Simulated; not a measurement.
Sr3P under changes of volume

One of the cells (30.126 Å³/atom); the others are scaled copies at fixed shape and fractional positions:

```
Sr P
1.0
    -2.37723    2.37723    5.33092
     2.37723   -2.37723    5.33092
     2.37723    2.37723   -5.33092
Sr P
3 1
Direct
  0.75000 0.25000 0.50000
  0.25000 0.75000 0.50000
  0.50000 0.50000 0.00000
  0.00000 0.00000 0.00000
```

The cell was built by a generator and needn't be a form met in nature.

- Program: an electronic-structure code
- Functional: PBE
- Potentials or basis: all-electron LAPW, scalar-relativistic
- Cutoff: 130 eV (chosen from the basis error)
- Basis error allowed: 0.001 eV/atom
- k mesh: 8 × 8 × 8
- Occupations: fermi-dirac, width 0.05 eV
- Spin: no spin polarisation

```tsv
volume (Å³/atom)	energy over the lowest point (meV/atom)	pressure (GPa)
28.319	?	?
28.921	56.70	4.7
29.524	40.65	4.0
30.126	27.22	3.3
30.729	16.12	2.7
31.331	7.11	2.2
31.934	0.00	1.7
```

Q: What does the run at 28.319 Å³/atom give?

A: Energy over the lowest point 75.64 meV/atom; pressure 5.5 GPa.

Worked out: A Birch-Murnaghan fit of order 3 (a polynomial in V^(-2/3)) to the other rows has no minimum within the range. It gives 75.61 meV/atom at 28.319 Å³/atom, against the run's 75.64, and -dE/dV = 5.4 GPa, against 5.5.

Energies are extrapolated to zero smearing.

The runs don't all hold the same shells in valence.

Cost: 7 timed runs behind this (PBE single point; inputs of 4 atoms) needed 18 to 21 s of wall time each (median 19 s), on 2 threads of Arm Neoverse V2. Launch command: `dft run input.yaml --threads 2 --pin off --max-ram 6144MiB --backend cpu --events-out ev --progress --plain --runs-dir out`. The hosts were shared with other jobs. The program was a development build.
